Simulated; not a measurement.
InHg:

```
In Hg
1.0
     0.00000    3.06885    3.06885
     3.06885    0.00000    3.06885
     3.06885    3.06885    0.00000
In Hg
1 1
Cartesian
  0.0000 0.0000 0.0000
  3.0688 3.0688 3.0688
```

The cell was built by a generator and needn't be a form met in nature.

| Property | Result |
| --- | --- |
| Program | unnamed code |
| Task | relaxation of cell and atoms |
| Functional | revPBE |
| Potentials or basis | built-in PAW |
| Cutoff | 420 eV (not typed: the program's choice for these potentials) |
| k mesh | 8 × 8 × 8 |
| Occupations | fermi-dirac, width 0.05 eV |
| Spin | no spin polarisation |

At the start: volume 28.90 Å³/atom.

Problem. How do energy, volume and symmetry change on relaxing?

Solution. It ends after 4 steps and the volume is 30.67 Å³/atom (+6.1 %); space group Fm-3m (No. 225, to 0.05 Å).

Step by step:
| step | energy change (eV) | largest force (eV/Å) | volume (Å³) |
| --- | --- | --- | --- |
| 1 | 0.0000 | 0.0000 | 57.80 |
| 2 | -0.0135 | 0.0000 | 60.19 |
| 3 | -0.0148 | 0.0000 | 61.35 |
| 4 | -0.0156 | 0.0000 | 61.35 |

Final structure:
```yaml
crystal:
  lattice:
    - [0.00000, 3.13031, 3.13031]
    - [3.13031, 0.00000, 3.13031]
    - [3.13031, 3.13031, 0.00000]
  atoms:
    - { symbol: In, position: [0.00000, 0.00000, 0.00000] }
    - { symbol: Hg, position: [0.50000, 0.50000, 0.50000] }
```

Caveat: the plane-wave basis is chosen anew once the cell has moved, so the energies of steps on either side of that aren't comparable; the PAW data sets come from PBE, with cores solved anew for the run's functional, which leaves a small shift of forces and pressure.

Run time: the revPBE cell relaxation behind this (2 atoms in its input) took 8.3 s of wall time on 2 threads of Arm Neoverse N1, with a peak memory of 0.35 GiB. Launch command: `dft run input.yaml --threads 2 --pin off --max-ram 5632MiB --backend cpu --events-out ev --progress --plain --runs-dir out`. The host was shared, and the program was a development build.
